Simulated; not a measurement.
Computed with an electronic-structure code, DFT PBE, scalar-relativistic, plane waves, PAW. Settings: cutoff 420 eV, Γ-centred meshes spaced at most about 0.3 Å⁻¹, and about 0.25 Å⁻¹ or finer for metals (2π included), Gaussian smearing. No spin polarisation.

All energies are static (0 K, no zero-point motion).

Two relaxed structures of Ge5Br:

A. Space group P-6m2 (No. 187), hexagonal, a = 4.188 Å, c = 9.876 Å. Around Ge on a site of symmetry 3m lie 4 Ge at 2.71–2.73 Å and 3 Br at 3.29 Å; around Ge on a second site of symmetry 3m lie 7 Ge at 2.73–2.91 Å and 1 Br at 3.48 Å; Ge on a site of symmetry -6m2 has 8 Ge at 2.71–2.82 Å; Br is surrounded by 8 Ge at 3.29–3.48 Å and 6 Br at 4.19 Å.

B. Space group Cmmm (No. 65), orthorhombic, a = 4.121 Å, b = 15.832 Å, c = 4.096 Å. Ge on a site of symmetry m2m has 8 Ge at 2.87–2.91 Å; Ge on a site of symmetry mmm is surrounded by 4 Br at 2.91 Å; Ge on a second site of symmetry m2m is surrounded by 8 Ge at 2.91–2.96 Å; Br is surrounded by 4 Ge at 2.91 Å and 8 Ge at 3.55–3.60 Å.

**Question.** Which form is favoured at zero pressure, and by what margin per atom?

**Answer.** A is lower, by 105 meV/atom. A has space group P-6m2 (No. 187), 25.0 Å³/atom and no gap on its mesh; B has space group Cmmm (No. 65), 22.3 Å³/atom and no gap. Counting Ge atoms around Br (those within 1.25 times the shortest such distance or 1.15 times the sum of covalent radii; a plus sign parts nearer from farther groups; the shortest distance is added where it is long for a bond), A has Br 8 from 3.3 Å and B has Br 4+8 from 2.9 Å. Even the lower one lies +0.19 eV/atom against the reference forms of the elements (uncorrected), so neither is stable at this level. Both come from invented guesses.

Weakly bound directions are ill-defined at this level, which has no dispersion term (Cmmm), and this can change margins and order among such cells. Cells relaxed within their symmetry can be saddle points.
